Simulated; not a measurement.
An input:

```yaml
crystal:
  lattice:
    - [3.2599357124, 0.0, 0.0]
    - [-1.6299678562, 2.8231871417, 0.0]
    - [0.0, 0.0, 5.2095910046]
  atoms:
    - { symbol: Zr, position: [0.3333333333, 0.6666666667, 0.25] }
    - { symbol: Zr, position: [0.6666666667, 0.3333333333, 0.75] }
hamiltonian:
  xc: rpbe
  pseudopotentials:
    kind: paw
    paw:
      Zr: "pseudopotentials/Zr.paw"
basis:
  ecutwfc: 420
  fft_grid_basis: typed
kpoints:
  mp_grid: { grid: [18, 18, 10], shift: [0, 0, 0] }
magnetization:
  spin_polarized: false
scf:
  occupations: { method: fermi_dirac, width: 0.1 }
```

Terminal output

```
Engine: dft, x86_64-unknown-linux-gnu
Pseudopotentials: kind: paw
Pseudopotential: Zr, paw, valence charge 12, recommended cutoff 420 eV (normal) 
Functional definition: RPBE
  parameter kappa = 0.804
  parameter beta = 0.06672455060314922
  exchange = rpbe_x(kappa = kappa, mu = beta*pi^2/3)
  correlation = pbe_c(beta = beta)
Crystal: 2 atoms, lattice volume = 47.946 Å³
Basis set: ecut = 420 eV, 965 PW (Γ)
Bands: 16, of which v1, the nominal top of the filled ones, is band 12 counted from 1 (11 counted from 0)
Symmetry: 24 space group operations
Space group: P63/mmc (ITA 194), of the structure as read, at distance tolerance 3.6e-5 Å
k-points: 222 of 3240
Non-local potential: Zr, projectors of the file, l = 0: 3, l = 1: 2, l = 2: 2, l = 3: 2
PAW form: soft (Blöchl's): semilocal exchange-correlation on the pseudo side does not see the compensation charge
PAW frozen core: Zr, regenerated for the run's functional, and the local potential with it (the file was generated under x = pbe(κ = 0.804, μ = 0.2195149727645171), c = pbe(β = 0.06672455060314922))
PAW one-centre angular grid: Zr, 590 points (default); XC on 64 Gauss nodes
Initial density: superposition of atomic densities (neutral atoms: chi_scale 0, normalization atom), corrected by the library's trained network
Initial wavefunctions: pseudopotential atomic-orbital guess
Functional: x = rpbe, c = pbe(β = 0.06672455060314922)
SCF iter   1: F=—  HF=-8381.368895 eV  |F-HF|=—  |Δ(HF+E_count)|=         —  Δρ=3.39e-3  dr2=2.51e-3  ethr=1.77e-3  ⟨swp⟩=4.7  Hψ=15032  notcnv=0
SCF iter   2: F=—  HF=-8381.368455 eV  |F-HF|=—  |Δ(HF+E_count)|=   4.41e-4  Δρ=2.05e-3  dr2=1.02e-3  ethr=1.04e-5  ⟨swp⟩=2.7  Hψ=7408  notcnv=0
SCF iter   3: F=—  HF=-8381.368954 eV  |F-HF|=—  |Δ(HF+E_count)|=   5.00e-4  Δρ=3.15e-4  dr2=3.92e-5  ethr=4.27e-6  ⟨swp⟩=2.3  Hψ=5208  notcnv=0
SCF iter   4: F=—  HF=-8381.368948 eV  |F-HF|=—  |Δ(HF+E_count)|=   6.75e-6  Δρ=8.27e-5  dr2=3.24e-6  ethr=1.63e-7  ⟨swp⟩=3.0  Hψ=6294  notcnv=0
iter 5 did not close the SCF: its close was put off for the readings that it lacked (scf_convergence_deferred on its scf_iter line)
SCF iter   5: F=-8381.368948 eV  HF=-8381.368948 eV  |F-HF|=1.36e-8  |Δ(HF+E_count)|=   2.45e-7  Δρ=1.76e-5  dr2=9.56e-8  ethr=1.35e-8  ⟨swp⟩=2.3  Hψ=4954  notcnv=0
SCF iter   6: F=-8381.368948 eV  HF=-8381.368948 eV  |F-HF|=1.26e-9  |Δ(HF+E_count)|=   7.91e-9  Δρ=3.46e-6  dr2=4.35e-9  ethr=3.98e-10  ⟨swp⟩=1.0  Hψ=10630  notcnv=0
SCF 1 converged in 6 iterations: F = -8381.368948 eV  dr2 = 4.35e-9
SCF converged after 6 iterations
Free energy (F): -8381.368948 eV
Harris-Foulkes:  -8381.368948 eV  (|F-HF|=1.26e-9)
Internal energy: -8381.298244 eV  (E = F + TS)
E sigma→0 (E₀):  -8381.333596 eV
Entropy (-TS):   -0.070704 eV (-35.352 meV/atom)
Fermi energy:    13.598822 eV
--- Per-component energies (eV) ---
  E_band       = -203.987587
  E_kinetic    = 663.643519
  E_local      = -1279.294617  (includes V_loc(G=0)·N_el)
  E_nonlocal   = 159.130972
  E_hartree    = 396.231820
  E_xc         = -322.927567
  E_vxc        = -380.498703  (∫ρ·V_xc dr)
  E_paw        = -5921.114980  (= ΣΔE_a)
  E_vpaw       = -159.430725  (= ΣTr[D̂ρ^β])
  E_aug_tail   = 0.000049  (compensation charges beyond the density's cutoff)
  E_ewald      = -2076.812184
  E_core_change = -0.155255  (= ΣΔE_core)
  E_smearing   = -0.070704  (= −TS)
  E_closure    = 0.000000  (closes the sum)
  Σ components = -8381.368948   (vs F -8381.368948, Δ=0.00e0)
```

Cost: the run behind this (2 atoms in its input) took 10 s of wall time on one thread (processor not recorded). The program was a development build.
